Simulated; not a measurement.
The calculation used DFT PBE, scalar-relativistic, plane waves, PAW. Settings: cutoff 420 eV, Γ-centred meshes spaced at most about 0.3 Å⁻¹, and about 0.25 Å⁻¹ or finer for metals (2π included), Gaussian smearing. No spin polarisation.

These are static total energies at zero pressure.

Compare these two cells of Sc7As, each relaxed at this level.

A.

Space group P4/mmm (No. 123). a = 7.223 Å, b = 7.223 Å, c = 3.548 Å, α = 90.00°, β = 90.00°, γ = 90.00°
```csv
atom,site,symmetry,x,y,z
Sc,4k,m.2m,0.7769,0.7769,0.5000
Sc,2f,mmm.,0.5000,0.0000,0.0000
Sc,1c,4/mmm,0.5000,0.5000,0.0000
As,1a,4/mmm,0.0000,0.0000,0.0000
```

B.

Space group P-3m1 (No. 164). a = 3.453 Å, b = 3.453 Å, c = 19.041 Å, α = 90.00°, β = 90.00°, γ = 120.00°
| atom | site | symmetry | x | y | z |
| --- | --- | --- | --- | --- | --- |
| Sc | 2d | 3m. | 0.6667 | 0.3333 | 0.6360 |
| Sc | 1b | -3m. | 0.0000 | 0.0000 | 0.5000 |
| Sc | 2d | 3m. | 0.6667 | 0.3333 | 0.9101 |
| Sc | 2d | 3m. | 0.6667 | 0.3333 | 0.2313 |
| As | 1a | -3m. | 0.0000 | 0.0000 | 0.0000 |

Question: Which is lower in energy, and by how much?

Answer: A is lower, by 8 meV/atom. A has Sc and As ordered on bcc sites, space group P4/mmm (No. 123), 23.1 Å³/atom and no gap on its mesh; B has space group P-3m1 (No. 164), 24.6 Å³/atom and no gap. Counting Sc atoms around As (those within 1.25 times the shortest such distance or 1.15 times the sum of covalent radii), A has As 8 and B has As 6. The denser one is the lower, and pressure would at first widen the difference. In A, Sc on a site of symmetry m2m is surrounded by 2 As at 2.89 Å, 8 Sc at 3.12–3.34 Å and 2 Sc at 3.55 Å; Sc on a site of symmetry mmm is surrounded by 8 Sc at 3.12 Å, 4 Sc at 3.55–3.61 Å and 2 As at 3.61 Å; As has 8 Sc at 2.89 Å, 2 As at 3.55 Å and 4 Sc at 3.61 Å; 1 more site not described. In B, around Sc on a site of symmetry 3m lie 12 Sc at 3.22–3.45 Å; Sc on a site of symmetry -3m is surrounded by 12 Sc at 3.27–3.45 Å; around As lie 6 Sc at 2.63 Å; 2 more sites not described. Both come from invented guesses.

For metals, differences of a few meV/atom aren't resolved. Cells relaxed within their symmetry can be saddle points.
